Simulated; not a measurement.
All numbers below come from an electronic-structure code, DFT PBE, scalar-relativistic, plane waves, PAW. All cells share a 420 eV cutoff and Γ-centred k meshes spaced at most about 0.3 Å⁻¹ (about 0.25 or finer for metals, 2π included). No spin polarisation in the final relaxations.

Temperature and zero-point effects are left out.

Two forms of HfAl2N3 were relaxed alike.

A.

```cif
data_structure
_symmetry_space_group_name_H-M 'P-3m1'
_symmetry_Int_Tables_number 164
_cell_length_a 2.9802
_cell_length_b 2.9802
_cell_length_c 7.5161
_cell_angle_alpha 90.000
_cell_angle_beta 90.000
_cell_angle_gamma 120.000
_cell_volume 57.81
loop_
_atom_site_label
_atom_site_type_symbol
_atom_site_symmetry_multiplicity
_atom_site_Wyckoff_symbol
_atom_site_fract_x
_atom_site_fract_y
_atom_site_fract_z
_atom_site_occupancy
Hf1 Hf 1 b 0.00000 0.00000 0.50000 1
Al1 Al 2 d 0.66667 0.33333 0.84363 1
N1 N 2 d 0.33333 0.66667 0.69438 1
N2 N 1 a 0.00000 0.00000 0.00000 1
```

B.

```cif
data_structure
_symmetry_space_group_name_H-M 'P6_3/mmc'
_symmetry_Int_Tables_number 194
_cell_length_a 2.9654
_cell_length_b 2.9654
_cell_length_c 15.7785
_cell_angle_alpha 90.000
_cell_angle_beta 90.000
_cell_angle_gamma 120.000
_cell_volume 120.16
loop_
_atom_site_label
_atom_site_type_symbol
_atom_site_symmetry_multiplicity
_atom_site_Wyckoff_symbol
_atom_site_fract_x
_atom_site_fract_y
_atom_site_fract_z
_atom_site_occupancy
Hf1 Hf 2 d 0.66667 0.33333 0.25000 1
Al1 Al 4 f 0.66667 0.33333 0.58034 1
N1 N 2 a 0.00000 0.00000 0.00000 1
N2 N 4 e 0.00000 0.00000 0.34153 1
```

Question: Which would you expect to be lower, and how large is the difference?

Answer: A is lower, by 0.34 eV/atom. A has Hf and Al ordered on rock salt sites, space group P-3m1 (No. 164), 9.6 Å³/atom and no gap on its mesh; B has space group P6_3/mmc (No. 194), 10.0 Å³/atom and no gap. The denser one is the lower, and pressure would at first widen the difference. In A, Hf has 6 N at 2.26 Å, 6 Hf at 2.98 Å and 6 Al at 3.10 Å; around Al lie 6 N at 2.05–2.08 Å, 9 Al at 2.91–2.98 Å and 3 Hf at 3.10 Å; N on a site of symmetry 3m is surrounded by 3 Al at 2.05 Å and 3 Hf at 2.26 Å; 1 more site not described. In B, Hf is surrounded by 6 N at 2.24 Å, 6 Hf at 2.97 Å and 6 Al at 3.18 Å; around Al lie 6 N at 2.11–2.13 Å, 9 Al at 2.97–3.06 Å and 3 Hf at 3.18 Å; N on a site of symmetry -3m is surrounded by 6 Al at 2.13 Å and 2 N at 2.50 Å; 1 more site not described. Both come from invented guesses.

Spin–orbit coupling, which can matter for Hf, is left out. Cells relaxed within their symmetry can be saddle points.

Run times: of two of the runs behind this (PBE cell relaxation; inputs of 6 to 12 atoms), the shorter took 35 s of wall time and the longer 1.9 min, on one thread of Arm Neoverse V2. Launch command: `dft run input.yaml --threads 1 --pin off --max-ram 2560MiB --backend cpu --events-out ev --progress --plain --runs-dir out`. The hosts were shared, so the times are rough. The program was a development build.
